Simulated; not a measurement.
GePd:

```
Ge Pd
1.0
     3.17167    0.00000    0.00000
     0.00000    3.17167    0.00000
     0.00000    0.00000    3.17167
Ge Pd
1 1
Cartesian
  0.0000 0.0000 0.0000
  1.5858 1.5858 1.5858
```

The cell was built by a generator and needn't be a form met in nature.

Base run:

```yaml
Program: an electronic-structure code
Functional: RPBE
Potentials_or_basis: built-in PAW
Cutoff: "420 eV (not typed: the program's choice for these potentials)"
k_mesh: 8 × 8 × 8
Occupations: fermi-dirac, width 0.05 eV
Spin: no spin polarisation
```

Its results: band gap on the k mesh none (metal or under the smearing width); pressure 3.4 GPa.

Q: After a change of settings the same cell gave: band gap on the k mesh none (metal or under the smearing width); pressure 9.3 GPa. Which change was it?
A. functional from RPBE to PBEsol
B. functional from RPBE to revPBE
C. functional from RPBE to LDA
D. functional from RPBE to BLYP

A: D.

Caveats: the PAW data sets come from PBE, with cores solved anew for the run's functional, which leaves a small shift of forces and pressure.

Runs at the PBE level aren't shown here.

Wall time of the runs with 2 atoms in the input: PBEsol band structure, 1.3 s; RPBE band structure, 1.3 s; BLYP band structure, 1.4 s; LDA band structure, 1.6 s; revPBE band structure, 1.6 s. They ran on 2 threads of Arm Neoverse V2. This isn't a like-for-like benchmark. The hosts were shared, so the times are rough. The program was a development build.
